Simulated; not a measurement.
# RuAs2 (CdI2 type): other levels of theory at one geometry

An exercise on one series of results from a longer session: the logs are not shown, and one member is left open.

Method: DFT at several levels, plane waves, PAW.

3 further runs of the same task are left out: 2 that didn't finish, 1 set aside as unsound or not needed. Runs told in other sessions of the task aren't counted.

**Starting point**

Symmetry: P-3m1, No. 164, trigonal system. Conventional cell: a = 3.260 Å, b = 3.260 Å, c = 5.568 Å, α = 90.00°, β = 90.00°, γ = 120.00°. Ru (site symmetry -3m) is surrounded by 6 As at 2.52 Å. As (site symmetry 3m) has 3 Ru at 2.52 Å in its first shell of neighbours.

Coordinates:

```xyz
3
Lattice="3.2604 0.0000 0.0000 -1.6302 2.8236 0.0000 0.0000 0.0000 5.5680" Properties=species:S:1:pos:R:3 pbc="T T T"
Ru    0.0000    0.0000    0.0000
As    0.0000    1.8824    1.6799
As    1.6302    0.9412    3.8881
```

An earlier run at PBE left this cell at 17.087 Å³/atom and 0.01 GPa (12×12×6 mesh), a metal on this mesh.

Levels to run: PBE+SOC; r²SCAN; PBEsol; LDA; HSE06. Hardware: 2 threads of Arm Neoverse V2, shared host.

Set-up of the first run:

Input file input.yaml:

```yaml
crystal:
  lattice:
    - [3.260446861, 0.0, 0.0]
    - [-1.6302234305, 2.8236298093, 0.0]
    - [0.0, 0.0, 5.5680264895]
  atoms:
    - { symbol: Ru, position: [0.0, 0.0, 0.0] }
    - { symbol: As, position: [0.3333333333, 0.6666666667, 0.3017042893] }
    - { symbol: As, position: [0.6666666667, 0.3333333333, 0.6982957107] }
basis:
  ecutwfc: 420
  ecutrho_ratio: 4
kpoints:
  mp_grid: { grid: [12, 12, 6] }
hamiltonian:
  xc: pbe
scf:
  occupations: { method: gaussian, width: 0.05 }
output:
  forces: true
  stress: true
  eigenvalues: true
  populations: true
  dos: { projected: true, de: 0.02 }
  write_density: true
  write_potential: true
  elf: true
  volumetric_format: npy
magnetization:
  noncollinear: true
  spin_orbit: true
```

Started as:

```sh
$ dft run input.yaml --threads 2 --pin off --max-ram 2662MiB --backend cpu --events-out ev --progress --plain --runs-dir out
```

Steps of the session up to this table: PBE+SOC; r²SCAN; PBEsol; LDA; HSE06.

One table of the session follows, with a row left open; its other results are not shown here.

| level | pressure (GPa) |
| --- | --- |
| PBE | 0.0 |
| LDA | -8.5 |
| PBEsol | -5.7 |
| PBE+SOC | 0.1 |
| r²SCAN | -2.6 |
| HSE06 | ? |

Q: Estimate the row for HSE06 from the others.

The run gave: pressure (GPa): -6.2. In the column «pressure (GPa)» it lies between LDA (-8.5) and PBEsol (-5.7).

The pressure runs from -8.5 GPa (LDA) to 0.1 GPa (PBE+SOC); a negative pressure means that level wants a smaller cell, a positive one a larger cell. Total energies of different levels have different zeros and can't be compared.

Caveats from the session: Warnings in the runs' records: stress scf threshold loose, filled band counts differ across k points, stress exchange threshold loose.

Wall times with 3 atoms in the input: PBEsol single point, 3.3 s; LDA single point, 3.4 s; r2SCAN single point, 9.8 s; PBE single point, 22 s; PBE single point with spin-orbit coupling, 31 s; HSE06 single point, 45 s. They ran on 2 threads of Arm Neoverse V2. This isn't a like-for-like benchmark. The machines were shared with other jobs. The program was a development build.
